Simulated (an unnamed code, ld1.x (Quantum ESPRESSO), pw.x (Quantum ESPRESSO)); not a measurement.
# pw.x on fcc S: one setting changed

Potential: norm-conserving Troullier–Martins (Kleinman–Bylander form), ld1.x (Quantum ESPRESSO) 7.5, PBEsol; core [Ne], reference 3s2 3p4; waves: 3s (bound): rc 1.25 bohr; 3p (bound): rc 1.65 bohr; 3d channel at -0.11 Ry: rc 1.35 bohr; local part: all-electron potential smoothed inside 1.15 bohr (lloc = -1); core correction: a·sin(br)/r model core inside 1.00 bohr.

The reference run (k-mesh 14³, cutoffs 85/340 Ry, Fermi–Dirac 0.01 Ry, mixing_beta 0.4, conv_thr 1e-9, no spin) gives -1.02 GPa at 14.990 Å³/atom, where all-electron LAPW gives -0.29 GPa. This run, with its own iteration cap, changes ecutwfc (ecutrho with it) to 5, a wrong or extreme entry chosen on purpose.

```
&control
  calculation='scf', prefix='x', pseudo_dir='./', outdir='./tmp', tstress=.true., disk_io='none'
/
&system
  ibrav=0, nat=1, ntyp=1, ecutwfc=5, ecutrho=20, nbnd=10,
  occupations='smearing', smearing='fd', degauss=0.01
/
&electrons
  conv_thr=1e-09, mixing_beta=0.4, electron_maxstep=70
/
ATOMIC_SPECIES
S 1.0 S.UPF
CELL_PARAMETERS angstrom
  0.00000000 1.95699874 1.95699874
  1.95699874 0.00000000 1.95699874
  1.95699874 1.95699874 0.00000000
ATOMIC_POSITIONS crystal
S 0.0000 0.0000 0.0000
K_POINTS automatic
14 14 14 0 0 0
```

```bash
pw.x < S.scf.in > S.scf.out
```

Question: How does the run end?

Answer: It stops with "memory_report: more bands than PWs!".

```
Message from routine setup:
     using ibrav=0 with symmetry is DISCOURAGED, use correct ibrav instead
     lattice parameter (alat)  =       5.2300  a.u.
     unit-cell volume          =     101.1575 (a.u.)^3
     number of electrons       =         6.00
     number of Kohn-Sham states=           10
     kinetic-energy cutoff     =       5.0000  Ry
     charge density cutoff     =      20.0000  Ry
     scf convergence threshold =      1.0E-09
     Exchange-correlation= PBESOL
     number of k points=   104  Fermi-Dirac smearing, width (Ry)=  0.0100
     Error in routine memory_report (1):
     more bands than PWs!
```

One of the runs behind this needed 0.93 s on one thread of Arm Neoverse V1. The host was shared with other jobs.
